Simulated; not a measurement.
Level of theory: DFT PBE, scalar-relativistic, plane waves, PAW. Settings: cutoff 420 eV, Γ-centred meshes spaced at most about 0.3 Å⁻¹ (2π included), Gaussian smearing. No spin polarisation.

These are static total energies at zero pressure.

Two forms of SnH₂Br₂ were relaxed alike.

1.

```yaml
crystal:
  lattice:
    - [-2.61426, 2.61426, 3.75160]
    - [2.61426, -2.61426, 3.75160]
    - [2.61426, 2.61426, -3.75160]
  atoms:
    - { symbol: Sn, position: [0.00000, 0.00000, 0.00000] }
    - { symbol: H, position: [0.54994, 0.54994, 0.00000] }
    - { symbol: H, position: [0.45006, 0.45006, 0.00000] }
    - { symbol: Br, position: [0.75000, 0.25000, 0.50000] }
    - { symbol: Br, position: [0.25000, 0.75000, 0.50000] }
```

2.

```yaml
crystal:
  lattice:
    - [4.38741, 0.00000, 0.00000]
    - [-2.19371, 3.79961, 0.00000]
    - [0.00000, 0.00000, 9.75672]
  atoms:
    - { symbol: Sn, position: [0.00000, 0.00000, 0.00000] }
    - { symbol: H, position: [0.00000, 0.00000, 0.46154] }
    - { symbol: H, position: [0.00000, 0.00000, 0.53846] }
    - { symbol: Br, position: [0.33333, 0.66667, 0.17053] }
    - { symbol: Br, position: [0.66667, 0.33333, 0.82947] }
```

Task: Which is lower in energy, and by how much?

Result: Cell 2 is lower, by 87 meV/atom. Cell 1 has space group I4/mmm (No. 139), 20.5 Å³/atom and a gap of 2.08 eV on its mesh; cell 2 has space group P-3m1 (No. 164), 32.5 Å³/atom and a gap of 2.14 eV. Counting Br or H atoms around Sn (for each partner element, those within 1.25 times its shortest distance or 1.15 times the sum of covalent radii, where it is the nearest in units of that sum or under 1.3), cell 1 has Sn 8 and cell 2 has Sn 6. Cell 1 and cell 2 both hold H–H pairs as short as in free H₂ molecules. Both come from invented guesses. Checks on cell 1: imaginary modes on a 2×2×2 q mesh (to 160i cm⁻¹). Checks on cell 2: imaginary modes on a 2×2×1 q mesh (to 130i cm⁻¹).

No dispersion correction is applied, so the spacing and binding between layers, chains or molecules are poorly described (P-3m1), and this can change margins and order among such cells. Kohn–Sham gaps at this level usually fall short of measured ones. With hydrogen, zero-point motion can shift such differences by 10 meV/atom or more. Cells relaxed within their symmetry can be saddle points.
